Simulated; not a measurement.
## Forms of Ta₃TiSi₈: one energy to predict

These are results of DFT PBE, scalar-relativistic, plane waves, PAW, not measurements. All cells share a 420 eV cutoff and Γ-centred k meshes spaced at most about 0.3 Å⁻¹ (about 0.25 or finer for metals, 2π included). No spin polarisation.

These are static total energies at zero pressure. Rows are sorted by volume; energies count from the lowest form computed. Coordination counts Si atoms around Ta and Ti (those within 1.25 times the shortest such distance or 1.15 times the sum of covalent radii, 1.27 where that leaves under three; a plus sign parts nearer from farther groups).

```csv
row,form,source,atoms,coordination,V (Å³/atom),gap on mesh (eV),ΔE (meV/atom)
1,C222,invented,12,"Ta 10, Ti 10",14.6,0,1
2,P1,invented,12,"Ta 10, Ti 10",14.6,0,0
3,C222,invented,12,"Ta 10, Ti 10",14.6,0,1
4,C222,invented,12,"Ta 10, Ti 10",14.6,0,1
5,Amm2,invented,12,"Ta 8+2, Ti 10",14.9,0,?
```

The cell of row 5:

```cif
data_structure
_symmetry_space_group_name_H-M 'P 1'
_symmetry_Int_Tables_number 1
_cell_length_a 7.1705
_cell_length_b 7.2426
_cell_length_c 7.2426
_cell_angle_alpha 28.462
_cell_angle_beta 90.000
_cell_angle_gamma 90.000
_cell_volume 179.25
loop_
_atom_site_label
_atom_site_type_symbol
_atom_site_fract_x
_atom_site_fract_y
_atom_site_fract_z
_atom_site_occupancy
Ti1 Ti 0.00000 0.10693 0.10693 1
Ta1 Ta 0.25020 0.89101 0.89101 1
Ta2 Ta 0.74980 0.89101 0.89101 1
Ta3 Ta 0.50000 0.10837 0.10837 1
Si1 Si 0.24720 0.56067 0.56067 1
Si2 Si 0.75280 0.56067 0.56067 1
Si3 Si 0.00000 0.44454 0.44454 1
Si4 Si 0.50000 0.44348 0.44348 1
Si5 Si 0.24724 0.24816 0.24816 1
Si6 Si 0.75276 0.24816 0.24816 1
Si7 Si 0.00000 0.74668 0.74668 1
Si8 Si 0.50000 0.75031 0.75031 1
```

Question: How far above the lowest form does the open row lie?

Answer: 141 meV/atom, which puts it above row 4, the highest in the table. Counting Si atoms around Ta and Ti, row 5 has Ta 8+2, Ti 10 and the lowest form (row 2) has Ta 10, Ti 10. Row 5 holds Si–Si nets (shortest 2.41 Å); the lowest form (row 2) holds Si–Si bonds in all directions (shortest 2.51 Å).

An observed structure of this formula, if there is one, may be missing.

Spin–orbit coupling, which can matter for Ta, is left out. Cells relaxed within their symmetry can be saddle points. Some candidate types were left out of the draw beforehand, so a known form may be missing.

The cell of row 5 is a metal-ordered version of the zirconium disilicide type, with nearly square Si nets alternating with zigzag Si chains. The shortest Si–Si contact, 2.41 Å, lies in the chains, not the nets. These short bonds don't make up for the rest of the structure, which is both less dense and 141 meV/atom higher than the lowest form. Electron count is the probable reason: this type suits large group 4 metals, whereas the additional valence electron of each group 5 Ta atom probably fills less favourable Si–Si antibonding states.

Rows 1 to 4 agree in volume and coordination and lie within 1 meV/atom, which suggests one framework with different Ta/Ti arrangements. If so, ordering energies are tiny, and a disordered metal sublattice is to be expected at synthesis temperatures. The calculation therefore supports a clear preference between the two kinds of framework, but no particular ordering pattern. Without band-resolved bonding analysis, the electron-count explanation remains an inference.
